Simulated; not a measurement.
SnS (zincblende) from LDA to hybrids

All numbers come from a PAW code. These are computed values for a non-magnetic cell that may be hypothetical; none is a measurement.

The cell is SnS built on the zincblende prototype; cell and atoms were relaxed with r2SCAN. Space group F-43m (No. 216), cubic; a = 6.480 Å in the conventional setting, 34.02 Å³ an atom. Sn is surrounded by 4 S at 2.81 Å; S is surrounded by 4 Sn at 2.81 Å.

```
Sn S
1.0
     0.00000    3.24013    3.24013
     3.24013    0.00000    3.24013
     3.24013    3.24013    0.00000
Sn S
1 1
Direct
  0.00000 0.00000 0.00000
  0.25000 0.25000 0.25000
```

Relaxed lattice by functional, symmetry kept:

| functional | k mesh | a (Å) | volume (Å³/atom) |
| --- | --- | --- | --- |
| PBE | 8×8×8 | 6.526 | 34.75 |
| r2SCAN | 6×6×6 | 6.480 | 34.02 |
| PBEsol | 6×6×6 | 6.417 | 33.04 |
| LDA | 6×6×6 | 6.345 | 31.93 |
| HSE06 | 4×4×4 | 6.488 | 34.14 |

Band edges at fixed r2SCAN geometry:
```csv
level,k mesh,gap (eV),kind,edges,least direct gap (eV),rough cost
LDA,8×8×8,none (overlap 0.02),–,–,–,4 core-seconds
PBE,8×8×8,0.10,indirect,W → X,0.70,5 core-seconds
PBE+SOC,8×8×8,0.07,indirect,W → X,0.69,16 core-seconds
r2SCAN,8×8×8,0.14,indirect,W → X,0.77,9 core-seconds
HSE06,6×6×6,0.47,indirect,W → X,1.13,120 core-seconds
HSE06+SOC,4×4×4,0.43,indirect,W → X,1.12,3 core-minutes
PBE0,6×6×6,1.09,indirect,W → X,1.79,120 core-seconds
```
LDA, PBE, PBE+SOC, r2SCAN, HSE06, HSE06+SOC: smearing of 0.02 eV; the others have fixed occupations.
Wave cutoffs: 420 eV, 500 eV (r2SCAN).
Costs come from shared machines and give only the order; PBE's includes the band path. The runs had 2 threads of Arm Neoverse V2 (shared host).

HSE06 gives an indirect gap of 0.47 eV, from W to X; the least direct gap is 1.13 eV at X. Spin-orbit coupling changes the PBE gap by -0.031 eV, to 0.07 eV.

r2SCAN covers 12 % of the step from PBE to HSE06, while HSE06 needs about 13 times r2SCAN's rough cost (on a coarser mesh). The levels disagree on the kind of gap: indirect with PBE, PBE+SOC, r2SCAN, HSE06, HSE06+SOC, PBE0; no gap with LDA.

Only the levels marked +SOC include spin-orbit coupling.

Gaps or overlaps of about a tenth of an eV are at the limit of these meshes: between the points read a gap can be smaller or closed.

Small gaps with spin-orbit coupling can be splittings of inverted bands, not the fundamental gap; semilocal functionals often invert bands that the real crystal keeps in order.

The cell is metallic with some functionals, and their meshes are coarse and differ, which limits the relaxed cells.
